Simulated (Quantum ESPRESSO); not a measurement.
# MgSe under changes of volume

One of the cells (20.496 Å³/atom); the others are scaled copies at fixed shape and fractional positions:

```
CELL_PARAMETERS angstrom
3.44798 0.00000 0.00000
0.00000 3.44798 0.00000
0.00000 0.00000 3.44798
ATOMIC_POSITIONS crystal
Mg 0.00000 0.00000 0.00000
Se 0.50000 0.50000 0.50000
```

The cell was built by a generator and needn't be a form met in nature.

```yaml
Program: Quantum ESPRESSO 7.5
Functional: PBE
Potentials_or_basis: SSSP 1.3 efficiency PBE
Cutoff: 748 eV
Density_cutoff: 5987 eV
k_mesh: 8 × 8 × 8
Occupations: fermi-dirac, width 0.05 eV
Spin: no spin polarisation
```

```tsv
volume (Å³/atom)	energy over the lowest point (meV/atom)	pressure (GPa)
19.266	12.70	3.7
19.676	5.08	2.3
20.086	0.98	1.0
20.496	0.00	-0.2
20.906	1.92	-1.3
21.316	6.49	-2.3
21.726	?	?
```

Problem. What does the run at 21.726 Å³/atom give?

Solution. Energy over the lowest point 13.44 meV/atom; pressure -3.2 GPa.

Worked out: A Birch-Murnaghan fit of order 3 (a polynomial in V^(-2/3)) to the other rows has its minimum at 20.42 Å³/atom with B0 = V·E''(V) = 57 GPa and B' = 3.6. It gives 13.45 meV/atom at 21.726 Å³/atom, against the run's 13.44, and -dE/dV = -3.2 GPa, against -3.2.

Energies are extrapolated to zero smearing.

Cost: 7 timed runs behind this (PBE single point; inputs of 2 atoms) took 10 to 12 s of wall time each (median 12 s), on one thread of Arm Neoverse V1. Launch command: `OMP_NUM_THREADS=1 pw.x -in pw.in > pw.out`. The hosts were shared, so the times are rough.
